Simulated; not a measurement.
Computed with DFT PBE, scalar-relativistic, plane waves, PAW. Settings: cutoff 420 eV, Γ-centred meshes spaced at most about 0.3 Å⁻¹, and about 0.25 Å⁻¹ or finer for metals (2π included), Gaussian smearing. No spin polarisation.

Each guess is relaxed in cell and atoms at zero pressure, on a coarse mesh first where it starts far from rest and then on a converged one. The steps can't lower the symmetry of the start, but it can rise. Energies are static (0 K, no zero-point motion).

Two unrelaxed guesses for CdIn₂O₂:

A.

```yaml
crystal:
  lattice:
    - [4.01406, 0.00000, 0.00000]
    - [-2.00703, 3.47628, 0.00000]
    - [0.00000, 0.00000, 6.67397]
  atoms:
    - { symbol: Cd, position: [0.00000, 0.00000, 0.50000] }
    - { symbol: In, position: [0.33333, 0.66667, 0.50000] }
    - { symbol: In, position: [0.66667, 0.33333, 0.50000] }
    - { symbol: O, position: [0.33333, 0.66667, 0.00000] }
    - { symbol: O, position: [0.66667, 0.33333, 0.00000] }
```

B.

```yaml
crystal:
  lattice:
    - [3.77078, 0.00000, 0.00000]
    - [-1.88539, 3.26559, 0.00000]
    - [0.00000, 0.00000, 6.57913]
  atoms:
    - { symbol: Cd, position: [0.00000, 0.00000, 0.00000] }
    - { symbol: In, position: [0.66667, 0.33333, 0.71643] }
    - { symbol: In, position: [0.33333, 0.66667, 0.28357] }
    - { symbol: O, position: [0.66667, 0.33333, 0.37081] }
    - { symbol: O, position: [0.33333, 0.66667, 0.62919] }
```

Question: Where do they end, and which end is lower?

Answer: B ends lower, by 0.63 eV/atom. A: P6/mmm at 18.6 Å³/atom → P6/mmm at 24.9 Å³/atom; B: P-3m1 at 16.2 Å³/atom → P-3m1 at 18.0 Å³/atom. Counting O atoms around Cd and In (those within 1.25 times the shortest such distance or 1.15 times the sum of covalent radii; the shortest distance is added where it is long for a bond), the end of A has Cd 12 from 4.0 Å, In 2 and the end of B has Cd 6 from 3.7 Å, In 4. End of A. Conventional cell: a = 5.974 Å, c = 4.027 Å. Cd has 6 In at 3.45 Å; In has 2 O at 2.01 Å, 3 Cd at 3.45 Å and 3 In at 3.45 Å; O is surrounded by 2 In at 2.01 Å. End of B. Conventional cell: a = 3.642 Å, c = 7.841 Å. Cd is surrounded by 6 In at 3.22 Å, 6 Cd at 3.64 Å and 6 O at 3.70 Å; In has 3 O at 2.19 Å, 1 O at 2.36 Å and 3 Cd at 3.22 Å; around O lie 3 In at 2.19 Å, 1 In at 2.36 Å, 3 O at 2.73 Å, 6 O at 3.64 Å and 3 Cd at 3.70 Å.

Ends held by symmetry can be saddle points.
